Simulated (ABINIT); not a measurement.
Runs of ABINIT 10.8.3 (patched build) on TmN. It takes space group Fm-3m (No. 225, cubic). The conventional cell has a = 4.809 Å, b = 4.809 Å, c = 4.809 Å, α = 90.00°, β = 90.00°, γ = 90.00°. Around Tm (site symmetry m-3m) lie 6 N at 2.40 Å. Around N (site symmetry m-3m) lie 6 Tm at 2.40 Å. The cell comes from a database or a generator and needn't be the stable form of this composition.

```tsv
level	U	gap on the mesh (eV)	moment (μB)
PBEsol+U	Tm f U = 7 eV	none	2.02
PBE+U	Tm f U = 7 eV	none	0.00
PBEsol+U	Tm f U = 6 eV	none	1.99
PBEsol+U	Tm f U = 4 eV	none	(a)
PBEsol+U	Tm f U = 2 eV	none	(b)
```

Alike in all rows: task single point; potentials or basis JTH PAW PBE v2.0; spin collinear, ferromagnetic start; cell as given; k mesh 7 × 7 × 7; cutoff (eV) 680; smearing gaussian 0.05 eV.

Task: Estimate the missing entries.

Result: (a) 1.98; (b) 1.90.

Caveats: the magnetic or orbital state may not be the lowest; spin-orbit coupling is left out, which moves the levels of the heavy elements.

A k mesh can miss the band edges, and the runs leave out spin-orbit coupling on Tm.

A gap of «none» marks a metal or a gap under the smearing width.

Wall time of the runs with 2 atoms in the input: PBE+U single point, 2.2 min; PBEsol+U single point (4 runs), 2.7 to 4.6 min each. They ran on one thread of Arm Neoverse V2. Launch command: `abinit run.abi > log 2>&1`. This isn't a like-for-like benchmark. The hosts were shared, so the times are rough.
